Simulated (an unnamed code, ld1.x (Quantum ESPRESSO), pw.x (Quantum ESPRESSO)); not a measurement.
## What a changed setting does to a pw.x run (sc K)

Potential: norm-conserving RRKJ (Kleinman–Bylander form), ld1.x (Quantum ESPRESSO) 7.5, PBEsol; core [Ar], reference 3d0.5 4s0.5 4p0; waves: 4p (bound, empty): rc 4.20 bohr; 3d (bound): rc 4.20 bohr; 4s (bound): rc 4.20 bohr; local part: the s channel; core correction: Bessel-smoothed model core inside 2.90 bohr.

The reference run (k-mesh 8³, cutoffs 50/200 Ry, Fermi–Dirac 0.01 Ry, mixing_beta 0.4, conv_thr 1e-9, no spin) gives 0.01 GPa at 76.077 Å³/atom, where all-electron LAPW gives 0.01 GPa. This run, with its own iteration cap, changes electron_maxstep to 2, a wrong or extreme entry chosen on purpose.

```
&control
  calculation='scf', prefix='x', pseudo_dir='./', outdir='./tmp', tstress=.true., disk_io='none'
/
&system
  ibrav=0, nat=1, ntyp=1, ecutwfc=50, ecutrho=200, nbnd=7,
  occupations='smearing', smearing='fd', degauss=0.01
/
&electrons
  conv_thr=1e-09, mixing_beta=0.4, electron_maxstep=2
/
ATOMIC_SPECIES
K 1.0 K.UPF
CELL_PARAMETERS angstrom
  4.23725362 0.00000000 0.00000000
  0.00000000 4.23725362 0.00000000
  0.00000000 0.00000000 4.23725362
ATOMIC_POSITIONS crystal
K 0.0000 0.0000 0.0000
K_POINTS automatic
8 8 8 0 0 0
```

```bash
pw.x < K.scf.in > K.scf.out
```

Question: How does the run end?

Answer: It does not reach self-consistency within its iteration cap.

```
Message from routine setup:
     using ibrav=0 with symmetry is DISCOURAGED, use correct ibrav instead
     lattice parameter (alat)  =       8.0072  a.u.
     unit-cell volume          =     513.3930 (a.u.)^3
     number of electrons       =         1.00
     number of Kohn-Sham states=            7
     kinetic-energy cutoff     =      50.0000  Ry
     charge density cutoff     =     200.0000  Ry
     scf convergence threshold =      1.0E-09
     Exchange-correlation= PBESOL
     number of k points=    35  Fermi-Dirac smearing, width (Ry)=  0.0100
     iteration #  1     ecut=    50.00 Ry     beta= 0.40
     total energy              =      -2.90216710 Ry
     estimated scf accuracy    <       0.00200126 Ry
     iteration #  2     ecut=    50.00 Ry     beta= 0.40
     total energy              =      -2.90192586 Ry
     estimated scf accuracy    <       0.00067790 Ry
     convergence NOT achieved after   2 iterations: stopping
     Message from routine punch:
     Nothing written, as per user request (disk_io='none')
```

The run took about 3.5 s on one core of a shared host (Neoverse-V1, 32 threads, 247 GiB, load 9).
